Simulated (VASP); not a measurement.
SnS, 2 atoms in the cell. Symmetry: Pm-3m, No. 221, cubic system. Conventional cell: a = 3.663 Å, b = 3.663 Å, c = 3.663 Å, α = 90.00°, β = 90.00°, γ = 90.00°. Sn (site symmetry m-3m) has 8 S at 3.17 Å as nearest neighbours. Around S (site symmetry m-3m) lie 8 Sn at 3.17 Å. The cell was built by a generator and needn't be a form met in nature.

- Program: VASP 6.6.1
- Task: single point
- Functional: PBE
- Potentials or basis: VASP PAW PBE potentials, release 64 (Sn_d, S)
- Cutoff: 520 eV
- k mesh: 3 × 3 × 3
- Occupations: gaussian, width 0.03 eV
- Spin: no spin polarisation
- Further INCAR settings: ALGO = Normal; EDIFF = 1e-06

Potentials or basis: VASP PAW PBE potentials, release 64 (Sn_d, S).

Command:

```console
$ cat potpaw_PBE.64/Sn_d/POTCAR potpaw_PBE.64/S/POTCAR > POTCAR
$ mpirun -np 1 vasp_std > vasp.out
```

Hardware: 1 thread of Intel(R) Xeon(R) Platinum 8559C (Emerald Rapids), with other jobs on the host.

Q: Estimate the wall time of this run.

A: Run time: 3.2 s on 1 thread of Intel(R) Xeon(R) Platinum 8559C (Emerald Rapids), with other jobs on the host, peak memory 0.15 GiB. Counts: scf iterations 12, k points 4.
